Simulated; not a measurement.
A crystal relaxed with r2SCAN in a plane-wave code has space group R-3m:H (No. 166) and a = 5.054 Å, c = 24.856 Å.

```csv
atom,site,x,y,z
Xx,3a,0.0000,0.0000,0.0000
I,3b,0.6667,0.3333,0.8333
Rb,6c,0.3333,0.6667,0.9224
```

r2SCAN gives a direct gap of 4.37 eV at Γ. With HSE06 the gap is 4.80 eV and direct, at Γ. With PBE the gap is 3.79 eV and direct, at Γ. Meshes: r2SCAN 6×6×6, HSE06 4×4×4, PBE 6×6×6.

Task: Which element is Xx?
A. H
B. Cl
C. F
D. Br

Result: D. Xx is Br: an ordered 4-atom cell of Rb2IBr on the rocksalt lattice (R-3m). Br has 6 Rb at 3.50 Å; I has 6 Rb at 3.66 Å; Rb has 3 Br at 3.50 Å and 3 I at 3.66 Å.

These are computed values for a spin-unpolarised cell that may be hypothetical; none is a measurement.

Spin-orbit coupling is left out, which matters wherever the heavy atoms make up the band edges.

Cost: 6 timed runs behind this (inputs of 4 atoms) needed 14 s to 16 min of wall time each (median 62 s), on 2 threads of Intel Xeon at 2.7 GHz. The hosts were shared with other jobs. The program was a development build.
